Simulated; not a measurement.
An input:

```yaml
crystal:
  lattice:
    - [2.4642137828, 0.0, 0.0]
    - [0.0, 2.4642137828, 0.0]
    - [0.0, 0.0, 2.4642137828]
  atoms:
    - { symbol: Ru, position: [0.0, 0.0, 0.0] }
hamiltonian:
  xc: lda
  pseudopotentials:
    kind: paw
    paw:
      Ru: "pseudopotentials/Ru.paw"
basis:
  ecutwfc: 420
  fft_grid_basis: typed
kpoints:
  mp_grid: { grid: [21, 21, 21], shift: [0, 0, 0] }
magnetization:
  spin_polarized: false
scf:
  occupations: { method: fermi_dirac, width: 0.1 }
```

and its output:

```
Warning: the record states the generating functional pbe (its physics header spells it `PBE`), which answers neither for hamiltonian.xc's functional nor for the lda family's — results may be inconsistent (PPs are generated against a specific XC)
Engine: dft, aarch64-unknown-linux-gnu
Pseudopotentials: kind: paw
Pseudopotential: Ru, paw, valence charge 16, recommended cutoff 420 eV (normal) 
Functional definition: SPW92
  exchange = slater_x
  correlation = pw_c
Crystal: 1 atoms, lattice volume = 14.964 Å³
Basis set: ecut = 420 eV, 257 PW (Γ)
Bands: 12, of which v1, the nominal top of the filled ones, is band 8 counted from 1 (7 counted from 0)
Symmetry: 48 space group operations
Space group: Pm-3m (ITA 221), of the structure as read, at distance tolerance 2.5e-5 Å
k-points: 286 of 9261
Non-local potential: Ru, projectors of the file, l = 0: 3, l = 1: 2, l = 2: 2, l = 3: 1
PAW form: soft (Blöchl's): semilocal exchange-correlation on the pseudo side does not see the compensation charge
PAW frozen core: Ru, regenerated for the run's functional, and the local potential with it (the file was generated under x = pbe(κ = 0.804, μ = 0.2195149727645171), c = pbe(β = 0.06672455060314922))
PAW one-centre angular grid: Ru, 590 points (default); XC on 64 Gauss nodes
Initial density: superposition of atomic densities (neutral atoms: chi_scale 0, normalization atom), corrected by the library's trained network
Initial wavefunctions: pseudopotential atomic-orbital guess
Functional: x = slater, c = lda
SCF iter   1: F=—  HF=-5757.094128 eV  |F-HF|=—  |Δ(HF+E_count)|=         —  Δρ=1.19e-2  dr2=1.12e-2  ethr=1.77e-3  ⟨swp⟩=5.0  Hψ=19387  notcnv=0
SCF iter   2: F=—  HF=-5757.090764 eV  |F-HF|=—  |Δ(HF+E_count)|=   3.36e-3  Δρ=5.23e-3  dr2=1.64e-3  ethr=6.97e-5  ⟨swp⟩=1.4  Hψ=6579  notcnv=0
SCF iter   3: F=—  HF=-5757.090487 eV  |F-HF|=—  |Δ(HF+E_count)|=   2.78e-4  Δρ=7.19e-4  dr2=2.03e-5  ethr=1.02e-5  ⟨swp⟩=2.3  Hψ=5190  notcnv=0
SCF iter   4: F=—  HF=-5757.090520 eV  |F-HF|=—  |Δ(HF+E_count)|=   3.34e-5  Δρ=1.09e-4  dr2=1.53e-6  ethr=1.27e-7  ⟨swp⟩=2.1  Hψ=5577  notcnv=0
iter 5 did not close the SCF: its close was put off for the readings that it lacked (scf_convergence_deferred on its scf_iter line)
SCF iter   5: F=-5757.090520 eV  HF=-5757.090520 eV  |F-HF|=6.23e-9  |Δ(HF+E_count)|=   3.46e-7  Δρ=1.03e-5  dr2=9.68e-9  ethr=9.56e-9  ⟨swp⟩=2.9  Hψ=5789  notcnv=0
SCF iter   6: F=-5757.090520 eV  HF=-5757.090520 eV  |F-HF|=4.09e-11  |Δ(HF+E_count)|=   2.32e-9  Δρ=9.82e-7  dr2=8.07e-11  ethr=6.05e-11  ⟨swp⟩=1.0  Hψ=9750  notcnv=0
SCF 1 converged in 6 iterations: F = -5757.090520 eV  dr2 = 8.07e-11
SCF converged after 6 iterations
Free energy (F): -5757.090520 eV
Harris-Foulkes:  -5757.090520 eV  (|F-HF|=4.09e-11)
Internal energy: -5757.044382 eV  (E = F + TS)
E sigma→0 (E₀):  -5757.067451 eV
Entropy (-TS):   -0.046138 eV (-46.138 meV/atom)
Fermi energy:    20.809511 eV
--- Per-component energies (eV) ---
  E_band       = -94.667331
  E_kinetic    = 517.018253
  E_local      = -1445.933170  (includes V_loc(G=0)·N_el)
  E_nonlocal   = 351.141706
  E_hartree    = 474.066889
  E_xc         = -189.140662
  E_vxc        = -238.390824  (∫ρ·V_xc dr)
  E_paw        = -3342.559345  (= ΣΔE_a)
  E_vpaw       = -226.636583  (= ΣTr[D̂ρ^β])
  E_aug_tail   = -0.000211  (compensation charges beyond the density's cutoff)
  E_ewald      = -2122.209525
  E_core_change = 0.571685  (= ΣΔE_core)
  E_smearing   = -0.046138  (= −TS)
  E_closure    = 0.000000  (closes the sum)
  Σ components = -5757.090520   (vs F -5757.090520, Δ=0.00e0)
```

Launched by

```sh
dft run input.yaml --threads 2 --pin off --max-ram 5120MiB --backend cpu --events-out ev --progress --plain --runs-dir out
```

On 2 threads of Arm Neoverse V2 (shared host) this took about 1.3 s of wall time and 2.2 s of CPU time.
